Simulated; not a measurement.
# PdCl2: the cost of one run

Program: an electronic-structure code. Level of theory: reference: DFT, PBE, plane waves, PAW. These are calculated values, not measurements.

1 further run of the same task is left out (for a known fault of the program).

## 1. The starting structure

It takes space group P2_1/c (No. 14, monoclinic). The conventional cell has a = 5.514 Å, b = 3.836 Å, c = 6.455 Å, α = 90.00°, β = 107.66°, γ = 90.00°. Pd (site symmetry -1) is surrounded by 4 Cl at 2.31 to 2.32 Å. Cl (site symmetry 1) has 2 Pd at 2.31 to 2.32 Å as nearest neighbours.

Coordinates:

```cif
data_structure
_symmetry_space_group_name_H-M 'P 1'
_symmetry_Int_Tables_number 1
_cell_length_a 5.5138
_cell_length_b 3.8359
_cell_length_c 6.4546
_cell_angle_alpha 90.000
_cell_angle_beta 107.659
_cell_angle_gamma 90.000
_cell_volume 130.08
loop_
_atom_site_label
_atom_site_type_symbol
_atom_site_fract_x
_atom_site_fract_y
_atom_site_fract_z
_atom_site_occupancy
Pd1 Pd 0.00000 0.00000 0.50000 1
Pd2 Pd 0.00000 0.50000 0.00000 1
Cl1 Cl 0.25755 0.24273 0.31443 1
Cl2 Cl 0.74245 0.74273 0.18557 1
Cl3 Cl 0.74245 0.75727 0.68557 1
Cl4 Cl 0.25755 0.25727 0.81443 1
```

## 2. Reference

File input.yaml:

```yaml
crystal:
  lattice:
    - [5.5137840158, 0.0, -0.0219728813]
    - [0.0, 3.8358720659, 0.0]
    - [-1.9334841161, 0.0, 6.1582124748]
  atoms:
    - { symbol: Pd, position: [0.0, 0.0, 0.5] }
    - { symbol: Pd, position: [0.0, 0.5, 0.0] }
    - { symbol: Cl, position: [0.2575520309, 0.2427259094, 0.3144312535] }
    - { symbol: Cl, position: [0.7424479691, 0.7427259094, 0.1855687465] }
    - { symbol: Cl, position: [0.7424479691, 0.7572740906, 0.6855687465] }
    - { symbol: Cl, position: [0.2575520309, 0.2572740906, 0.8144312535] }
kpoints:
  mp_grid: { grid: [4, 4, 4] }
hamiltonian:
  xc: pbe
scf:
  occupations: { method: fixed }
  n_extra_bands: 5
output:
  forces: true
  stress: true
  eigenvalues: true
```

Run with:

```bash
dft run input.yaml --threads 4 --pin off --max-ram 4608MiB --backend cpu --events-out ev --progress --plain --runs-dir out
```

Q: Estimate wall time and peak memory on 4 threads of Arm Neoverse N1, shared host.

About 4.2 s, with a peak of 0.47 GiB.
